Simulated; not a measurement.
**Relaxing BiF3-type YCl3**

The computed numbers are results of PBE, scalar-relativistic (no spin polarisation) in a plane-wave PAW code at 420 eV, 10×10×10 k-mesh, Gaussian smearing of 0.05 eV; PAW files: the program's generated set soft_2.

The start was a prototype's sites filled with these elements. The Crystallography Open Database lists the compound in space group C2/m, so this is a trial structure.

The first cell:

```
Y Cl
1.0
     0.00000    3.16357    3.16357
     3.16357    0.00000    3.16357
     3.16357    3.16357    0.00000
Y Cl
1 3
Cartesian
  0.0000 0.0000 0.0000
  3.1636 3.1636 3.1636
  1.5818 1.5818 1.5818
  4.7454 4.7454 4.7454
```

The first steps of the search for zero pressure:

```csv
run,level,k-mesh,kind,V (Å³/atom),P (GPa),gap on the mesh (eV)
1,PBE,10×10×10,fixed cell,15.83,31.5,1.75
```

(1) At which volume does PBE reach zero pressure?

Answer:

(1) 20.75 Å³/atom, about 31.1 % over the start.

The steps that followed:

```csv
run,level,k-mesh,kind,V (Å³/atom),P (GPa),E − E(final) (meV/atom),gap on the mesh (eV)
2,PBE,10×10×10,fixed cell,17.73,14.3,117.4,2.02
3,PBE,10×10×10,fixed cell,19.86,3.1,8.4,2.15
4,PBE,10×10×10,fixed cell,20.79,-0.1,0.0,2.17
5,PBE,10×10×10,fixed cell,20.75,0.0,0.0,2.17
```

Cell and atoms are those of this level's equilibrium.

The final structure (symmetry read at 0.01 Å). The structure is cubic, space group Fm-3m (No. 225). Conventional cell: a = 6.925 Å, b = 6.925 Å, c = 6.925 Å, α = 90.00°, β = 90.00°, γ = 90.00°. Around Y (site symmetry m-3m) lie 8 Cl at 3.00 Å. Around Cl (site symmetry m-3m) lie 8 Cl at 3.00 Å. Cl (site symmetry -43m) is surrounded by 4 Y at 3.00 Å and 4 Cl at 3.00 Å. (Shells end 15 % past the nearest neighbour.)

```tsv
atom	site	symmetry	x	y	z
Y	4a	m-3m	0.0000	0.0000	0.0000
Cl	4b	m-3m	0.5000	0.0000	0.0000
Cl	8c	-43m	0.2500	0.7500	0.7500
```

At the final geometry the gap, band path included, is 2.17 eV. The equation of state gives B0 = 65 GPa and B0′ = 4.4. The elastic tensor is not positive definite, so the structure is mechanically unstable (smallest eigenvalue -10.7 GPa). Against the elements' standard states, run alike and uncorrected, the formation energy is -1.74 eV/atom. 

**Reading the result.**

Within 0.6 eV of the edges the projected states are 94 % Cl 3p at the top of the valence band and 97 % Y 4d at the bottom of the conduction band. The lowest excitation takes an electron from Cl back to Y, as in polar semiconductors.

Bader charges against formal ones: Y +2.17 (+3), Cl −0.72 (−1). The cations give up 72 % of the formal charge; Bader charges stay under formal ones because the anions' density reaches into the cations' basins.

Semilocal functionals underestimate band gaps, commonly by a third or more.

Wall-clock times with 4 atoms in the input, where recorded: PBE single point (13 runs), 1.6 to 18 s each; PBE elastic-constant run, 86 s. They ran on 2 threads of Arm Neoverse V1. Launch command: `dft run input.yaml --threads 2 --pin off --max-ram 2662MiB --backend cpu --events-out ev --progress --plain --runs-dir out`. This isn't a like-for-like benchmark. The hosts were shared, so the times are rough. The program was a development build.
